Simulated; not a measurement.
# Two states of VF$_{2}$

```
V F
1.0
     4.86025    0.00000    0.00000
     0.00000    4.86025    0.00000
     0.00000    0.00000    3.31869
V F
2 4
Direct
  0.00000 0.00000 0.00000
  0.50000 0.50000 0.50000
  0.30200 0.30200 0.00000
  0.19800 0.80200 0.50000
  0.69800 0.69800 0.00000
  0.80200 0.19800 0.50000
```

Method: r2SCAN; PAW, plane waves to 500 eV, 4×4×5 (shifted by 0.5, 0.5, 0.5 steps) mesh, methfessel-paxton occupations (width 0.0318 eV), atoms fixed.

State A: V1 up, V2 down (collinear spin). State B: V1 up, V2 up (collinear spin).

Q: Compare the two self-consistent states.

A: State B is lower by 1.1 meV an atom at zero smearing.

```
state  free energy (meV/atom)  largest moment in a small sphere (μB)  net moment (μB/cell)  gap on mesh (eV)  pressure (GPa)  largest force (eV/Å)
    A                     1.1                                   2.27                  0.00              2.56            -5.6                  0.41
    B                     0.0                                   2.29                  6.00              2.01            -5.5                  0.40
```

Origin: a known structure type with other elements, at an estimated volume, so it need not be a known compound. Caveats: an odd or shifted mesh can miss the band edges, so this level's true gap may be smaller.

Time and hardware: two timed runs behind this (inputs of 6 atoms) needed 43 s of wall time each, on one thread (processor not recorded). The program was a development build.
